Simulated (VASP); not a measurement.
# Settings for H₂S: NMR shieldings

H₂S, molecule in box, 3 atoms in the cell. LDA, GIPAW shieldings; PAW potentials S, H (LDA set). VASP 6.6.1.

Wanted: isotropic shielding within 1 ppm; span within 2 ppm.

Isolated molecule: yes.

POSCAR of the starting run:
```
H2S
1.0
    9.0900000000      0.0000000000      0.0000000000
    0.0000000000      9.7100000000      0.0000000000
    0.0000000000      0.0000000000      8.6500000000
S H
1 2
Direct
    0.5598954901      0.4566529253      0.5375838150
    0.5161551216      0.5883007214      0.5281618497
    0.4401045099      0.4116992786      0.4624161850
```

The series start from ENCUT (eV): 400; Vacuum around the molecule (Å): 8; EDIFF (eV): 1e-7; PREC: Accurate; LNMR_SYM_RED: yes. Each series keeps the choices made before it, and each single choice may use up half of a tolerance.

## ENCUT (eV)

| ENCUT (eV) | Isotropic shielding, largest deviation (ppm) | Span, largest deviation (ppm) | Time (s) |
|---|---|---|---|
| 300 | 2.7 | 3.4 | 22 |
| 350 | 0.9 | 0.5 | 24 |
| 400 | 0.4 | 0.4 | 30 |
| 450 | 0.1 | 0.1 | 37 |
| 550 | 0.0 | 0.0 | 59 |
| 650 (reference) | 0.0 | 0.0 | 68 |

Chosen: 400, the loosest value from which every tighter one stays within half of the tolerance.

## Vacuum around the molecule (Å)

| Vacuum around the molecule (Å) | Isotropic shielding, largest deviation (ppm) | Span, largest deviation (ppm) |
|---|---|---|
| 6 | 48.0 | 22.2 |
| 8 | 4.2 | 2.2 |
| 10 | 0.4 | 0.2 |
| 12 (reference) | 0.0 | 0.0 |

Chosen: 10.

## EDIFF (eV)

| EDIFF (eV) | Isotropic shielding, largest deviation (ppm) | Span, largest deviation (ppm) | Time (s) |
|---|---|---|---|
| 0.0001 | 3.8 | 4.2 | 37 |
| 1e-5 | 1.6 | 3.4 | 43 |
| 1e-6 | 0.5 | 1.2 | 48 |
| 1e-7 (reference) | 0.0 | 0.0 | 55 |

Chosen: 1e-7; the next looser run is off by more than half of the tolerance, so convergence isn't shown beyond this value.

## PREC

| PREC | Isotropic shielding, largest deviation (ppm) | Span, largest deviation (ppm) | Time (s) |
|---|---|---|---|
| Accurate | 0.0 | 0.0 | 55 |
| Normal | 0.0 | 0.0 | 30 |

Chosen: Normal, the fastest of those that stay within half of the tolerance.

## LNMR_SYM_RED

| LNMR_SYM_RED | Isotropic shielding, largest deviation (ppm) | Span, largest deviation (ppm) | Time (s) |
|---|---|---|---|
| yes | 0.0 | 0.0 | 30 |
| no | 0.0 | 0.0 | 30 |

Chosen: yes; no other choice that stays within half of the tolerance saves 30 % of the time.

## All choices together

| Input | Isotropic shielding, largest deviation (ppm) | Span, largest deviation (ppm) | Time (s) |
|---|---|---|---|
| defaults but for LCHIMAG (naive) | 6.4 | 12.0 | 6.7 |
| chosen settings | 0.4 | 0.3 | 30 |
| reference settings throughout | 0.0 | 0.0 | 233 |

The chosen settings stay within the tolerance of the reference run, but the reference itself isn't shown to be converged in: EDIFF (eV).

Values of the reference run: Isotropic shielding: 724.1, 31.09, 31.09 ppm; Span: 320.1, 13.78, 13.79 ppm.

## The input

INCAR:
```
SYSTEM = H2S
GGA = CA ; PREC = Normal
ENCUT = 400 ; EDIFF = 1E-7
LREAL = .FALSE. ; LASPH = .TRUE.
ALGO = Normal ; NELM = 120
LWAVE = .FALSE. ; LCHARG = .FALSE.
LCHIMAG = .TRUE. ; LNMR_SYM_RED = .TRUE.
NLSPLINE = .TRUE. ; ISMEAR = 0
SIGMA = 0.01
```

KPOINTS:
```
k-points
0
Gamma
  1 1 1
```

POSCAR:
```
H2S
1.0
   11.0900000000      0.0000000000      0.0000000000
    0.0000000000     11.7100000000      0.0000000000
    0.0000000000      0.0000000000     10.6500000000
S H
1 2
Direct
    0.5490937786      0.4640563540      0.5305258216
    0.5132416641      0.5732194710      0.5228732394
    0.4509062214      0.4267805290      0.4694741784
```

Commands:
```
cat potpaw_LDA.64/S/POTCAR potpaw_LDA.64/H/POTCAR > POTCAR
mpirun -np 4 vasp_std > vasp.out
```

The chosen input took VASP 6.6.1 30 s on 4 cores (Intel Xeon Platinum 8259CL @ 2.50GHz (Skylake/Cascade Lake)), a shared host.

## An input that fails: DQ far too short, with a loose EDIFF

It runs to its end, but against the unchanged starting input it is off by 2.6 ppm in the isotropic shielding, 7.2 ppm in the span.

Changes against the starting input:
```
- EDIFF = 1e-07
+ EDIFF = 1e-05
+ DQ = 1e-06
```
